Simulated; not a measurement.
Theory: DFT PBE, scalar-relativistic, plane waves, PAW. Settings: cutoff 420 eV, Γ-centred meshes spaced at most about 0.3 Å⁻¹, and about 0.25 Å⁻¹ or finer for metals (2π included), Gaussian smearing. Collinear spin in cells that started with moments and kept them past the coarse steps, no spin elsewhere.

Temperature and zero-point effects are left out.

Two forms of Ti5N3O2 were relaxed alike.

A. (site moments Ti 0.4 (×2), 0.2 (×2) μB)

```
CELL_PARAMETERS angstrom
2.87832 0.00000 0.00000
-1.43916 2.49270 0.00000
0.00000 0.00000 13.72807
ATOMIC_POSITIONS crystal
Ti 0.66667 0.33333 0.59838
Ti 0.66667 0.33333 0.40162
Ti 0.66667 0.33333 0.79348
Ti 0.66667 0.33333 0.20652
Ti 0.66667 0.33333 0.00000
N 0.00000 0.00000 0.69974
N 0.00000 0.00000 0.30026
N 0.00000 0.00000 0.50000
O 0.00000 0.00000 0.89970
O 0.00000 0.00000 0.10030
```

B. (no spin)

```
CELL_PARAMETERS angstrom
2.87848 0.00000 0.00000
-1.43924 2.49284 0.00000
0.00000 0.00000 13.69811
ATOMIC_POSITIONS crystal
Ti 0.66667 0.33333 0.70674
Ti 0.66667 0.33333 0.29326
Ti 0.66667 0.33333 0.50000
Ti 0.66667 0.33333 0.90167
Ti 0.66667 0.33333 0.09833
N 0.00000 0.00000 0.80080
N 0.00000 0.00000 0.00000
N 0.00000 0.00000 0.19920
O 0.00000 0.00000 0.39946
O 0.00000 0.00000 0.60054
```

Question: Which magnetic state is lower, and by how much?

Answer: They are level within the accuracy (5 meV/atom apart, with A the lower in these runs). The two are one arrangement of atoms in two magnetic states, so this is the energy between those states, with the strain that each brings. A has N and O ordered on tungsten carbide sites, space group P-6m2 (No. 187), 9.8 Å³/atom and no gap on its mesh; B has N and O ordered on tungsten carbide sites, space group P-6m2 (No. 187), 9.8 Å³/atom and no gap. In A, around Ti on a site of symmetry 3m lie 6 N at 2.14–2.17 Å, 2 Ti at 2.68–2.70 Å and 6 Ti at 2.88 Å; around N on a site of symmetry 3m lie 6 Ti at 2.10–2.17 Å; O has 6 Ti at 2.16–2.21 Å; 3 more sites not described. In B, Ti on a site of symmetry 3m is surrounded by 3 N at 2.10 Å, 3 O at 2.21 Å, 1 Ti at 2.67 Å and 7 Ti at 2.83–2.88 Å; around N on a site of symmetry 3m lie 6 Ti at 2.10–2.16 Å; O has 6 Ti at 2.16–2.21 Å; 3 more sites not described. Both come from invented guesses.

For metals, differences of a few meV/atom aren't resolved. Another magnetic order may lie lower. Cells relaxed within their symmetry can be saddle points.

Cost: of two of the runs behind this (PBE cell relaxation; inputs of 10 atoms), the shorter took 9.3 min of wall time and the longer 20 min, on one thread of Intel Xeon at 2.5 GHz (Skylake/Cascade Lake). Launch command: `dft run input.yaml --threads 1 --pin off --max-ram 2560MiB --backend cpu --events-out ev --progress --plain --runs-dir out`. The hosts were shared, and the program was a development build.
